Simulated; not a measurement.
Is this Zn2SeS stable against decomposition?

Theory: DFT PBE, scalar-relativistic, plane waves, PAW. All cells share a 420 eV cutoff and Γ-centred k meshes spaced at most about 0.3 Å⁻¹ (2π included). No spin polarisation.

The zero of energy is the elements' standard structures at the same level; no fitted shifts are applied.

Temperature and zero-point effects are left out. The reference forms of S and Se are held partly by dispersion forces, which this level lacks.

The competitors are the elements and 5 reference phases of this chemical system (from databases or known types: Zn2SeS, ZnS, ZnS2, ZnSe, ZnSe2), relaxed at the same level; other known phases may be missing.

The candidate was reached from: S/Se ordered on a cell of ZnS.

Space group P3m1 (No. 156). a = 3.950 Å, b = 3.950 Å, c = 12.933 Å, α = 90.00°, β = 90.00°, γ = 120.00°
```
atom  site  symmetry       x       y       z
  Zn    1a       3m. 0.0000  0.0000  0.0108
  Zn    1a       3m. 0.0000  0.0000  0.4896
  Zn    1b       3m. 0.3333  0.6667  0.2500
  Zn    1c       3m. 0.6667  0.3333  0.7503
  Se    1a       3m. 0.0000  0.0000  0.6815
  Se    1c       3m. 0.6667  0.3333  0.9418
   S    1a       3m. 0.0000  0.0000  0.1929
   S    1b       3m. 0.3333  0.6667  0.4332
```

The lowest competing mixture at this composition:

```csv
phase,space group,source,share of atoms,ΔE_f (eV/atom)
ZnS,F-43m (No. 216),COD,0.5000,-0.822
ZnSe,F-43m (No. 216),Materials Project,0.5000,-0.713
```

Problem. What are the hull's energy here, the candidate's formation energy and its margin?

Solution. The hull lies at -0.767 eV/atom, the weighted sum of the last column. The candidate has -0.754 eV/atom, which is 13 meV/atom above it (14 meV/atom from unrounded values). The candidate matches no cell in the subsets of the Crystallography Open Database and the Materials Project at hand. That margin is within the range where metastable phases are often made. Whether it is a true minimum wasn't tested by phonons.
